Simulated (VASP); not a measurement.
**TlBr in VASP: how settings move the PBE single point**

Aim: see what changed inputs do to the PBE single point of TlBr (CsCl type), under +0.9 % biaxial strain in x and y, z held.

Program: VASP 6.6.1. PAW datasets, plane waves. Spin-unpolarised throughout; all numbers are computed.

## Step 1: The system as given

The cell comes from an earlier relaxation with r2SCAN in another program, then strained, with the atoms relaxed again.

The symmetry is P4/mmm (No. 123, tetragonal); conventional cell a = 4.032 Å, c = 3.995 Å, 32.47 Å³ an atom. Tl has 8 Br at 3.48 Å and 2 Tl at 3.99 Å; Br has 8 Tl at 3.48 Å and 2 Br at 3.99 Å.

The structure in full:

```
CELL_PARAMETERS angstrom
4.03206 0.00000 0.00000
0.00000 4.03206 0.00000
0.00000 0.00000 3.99491
ATOMIC_POSITIONS crystal
Tl 0.00000 0.00000 0.00000
Br 0.50000 0.50000 0.50000
```

## Step 2: The reference run

INCAR reads:

```
ENCUT = 520.000000
SIGMA = 0.020000
EDIFF = 1.00e-07
GGA = PE
PREC = Accurate
IBRION = -1
ISIF = 2
ISMEAR = -1
NBANDS = 17
NELM = 120
NSW = 0
LASPH = .TRUE.
LCHARG = .FALSE.
LWAVE = .FALSE.
LREAL = .FALSE.
```

KPOINTS reads:

```
KPOINTS created by Atomic Simulation Environment
0
Gamma
6 6 6
0 0 0
```

POSCAR reads:

```
Tl Br
 1.0000000000000000
     4.0320590581999998    0.0000000000000000    0.0000000000000000
     0.0000000000000000    4.0320590581999998    0.0000000000000000
     0.0000000000000000    0.0000000000000000    3.9949064284000002
 Tl  Br
   1   1
Cartesian
  0.0000000000000000  0.0000000000000000  0.0000000000000000
  2.0160295290999999  2.0160295290999999  1.9974532141999997
```

A file KPOINTS_OPT adds named points for the levels; it doesn't enter the self-consistent loop.

Potentials: the recommended PBE PAW datasets, 20 valence electrons.

The run is started by

```console
$ mpirun -np 1 vasp_std
```

## Step 3: Altered input 1

INCAR: that of step 2 with these lines changed.

```diff
@@ -2,5 +2,3 @@
 SIGMA = 0.020000
-EDIFF = 1.00e-07
 GGA = PE
-PREC = Accurate
 IBRION = -1
@@ -15 +13,3 @@
 LREAL = .FALSE.
+EDIFF = 0.0001
+PREC = High
```

KPOINTS is that of step 2.

POSCAR is that of step 2.

## Step 4: Altered input 2

INCAR reads:

```
ENCUT = 520.000000
SIGMA = 0.020000
EDIFF = 1.00e-07
GGA = PE
IBRION = -1
ISIF = 2
ISMEAR = -1
NBANDS = 17
NSW = 0
LASPH = .TRUE.
LCHARG = .FALSE.
LWAVE = .FALSE.
LREAL = .FALSE.
PREC = Medium
NELM = 88
```

KPOINTS is that of step 2.

POSCAR is that of step 2.

## Step 5: Altered input 3

INCAR: that of step 2 with these lines changed.

```diff
@@ -15 +15,2 @@
 LREAL = .FALSE.
+IVDW = 21
```

KPOINTS is that of step 2.

POSCAR is that of step 2.

Q: Predict the outcome of this session. Wanted: for each run, changed; ending; energy change; pressure; electronic steps; usable.

The runs gave:

| run | changed | ending | energy change (meV/atom) | pressure (GPa) | gap on the mesh (eV; negative: overlap) | electronic steps | time | usable |
| --- | --- | --- | --- | --- | --- | --- | --- | --- |
| ref. | – | converged | 0 | 0.5 | 1.90 | 13 | 35 s | yes |
| 1 | EDIFF = 0.0001, PREC = High | converged | 0.0 | 0.5 | 1.90 | 11 | 32 s | yes |
| 2 | PREC = Medium, NELM = 88 | converged | 0.0 | 0.5 | 1.90 | 13 | 17 s | yes |
| 3 | IVDW = 21 | converged | – | 0.0 | 1.90 | 13 | 64 s | yes |

**Reading.** Of 3 altered inputs, 3 gave usable results.

Run times: 4 timed runs behind this (inputs of 2 atoms) took 17 to 64 s of wall time each, on one MPI rank of Intel Xeon Platinum 8488C. Among them: PBE single point, 35 s. The hosts were shared with other jobs.
